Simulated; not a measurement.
Theory: DFT PBE, scalar-relativistic, plane waves, PAW. Settings: cutoff 420 eV, Γ-centred meshes spaced at most about 0.3 Å⁻¹, and about 0.25 Å⁻¹ or finer for metals (2π included), Gaussian smearing. No spin polarisation.

Temperature and zero-point effects are left out.

**Question.** Which of these relaxed structures of Sr3O2 is the lowest in energy?
A.

```cif
data_structure
_symmetry_space_group_name_H-M 'Pn-3m:1'
_symmetry_Int_Tables_number 224
_cell_length_a 6.1744
_cell_length_b 6.1744
_cell_length_c 6.1744
_cell_angle_alpha 90.000
_cell_angle_beta 90.000
_cell_angle_gamma 90.000
_cell_volume 235.38
loop_
_atom_site_label
_atom_site_type_symbol
_atom_site_symmetry_multiplicity
_atom_site_Wyckoff_symbol
_atom_site_fract_x
_atom_site_fract_y
_atom_site_fract_z
_atom_site_occupancy
Sr1 Sr 6 d 0.00000 0.50000 0.50000 1
O1 O 4 b 0.25000 0.25000 0.25000 1
```

B.

```cif
data_structure
_symmetry_space_group_name_H-M 'Pm-3m'
_symmetry_Int_Tables_number 221
_cell_length_a 5.0333
_cell_length_b 5.0333
_cell_length_c 5.0333
_cell_angle_alpha 90.000
_cell_angle_beta 90.000
_cell_angle_gamma 90.000
_cell_volume 127.52
loop_
_atom_site_label
_atom_site_type_symbol
_atom_site_symmetry_multiplicity
_atom_site_Wyckoff_symbol
_atom_site_fract_x
_atom_site_fract_y
_atom_site_fract_z
_atom_site_occupancy
Sr1 Sr 3 c 0.00000 0.50000 0.50000 1
O1 O 1 b 0.50000 0.50000 0.50000 1
O2 O 1 a 0.00000 0.00000 0.00000 1
```

C.

```cif
data_structure
_symmetry_space_group_name_H-M 'R-3c:H'
_symmetry_Int_Tables_number 167
_cell_length_a 6.4124
_cell_length_b 6.4124
_cell_length_c 18.9831
_cell_angle_alpha 90.000
_cell_angle_beta 90.000
_cell_angle_gamma 120.000
_cell_volume 675.99
loop_
_atom_site_label
_atom_site_type_symbol
_atom_site_symmetry_multiplicity
_atom_site_Wyckoff_symbol
_atom_site_fract_x
_atom_site_fract_y
_atom_site_fract_z
_atom_site_occupancy
Sr1 Sr 18 e 0.98627 0.33333 0.08333 1
O1 O 12 c 0.66667 0.33333 0.16859 1
```

**Answer.** C. The next of these, A, lies 0.61 eV/atom higher. Forms: C anti-corundum type, R-3c; A Pn-3m; B Pm-3m. Counting O atoms around Sr (those within 1.25 times the shortest such distance or 1.15 times the sum of covalent radii): C has Sr 4; A has Sr 4; B has Sr 2. All come from invented guesses.

A magnetic state wasn't ruled out in cells without spin, among them R-3c, Pn-3m, Pm-3m. Cells relaxed within their symmetry can be saddle points. Some candidate types were left out of the draw beforehand, so a known form may be missing.
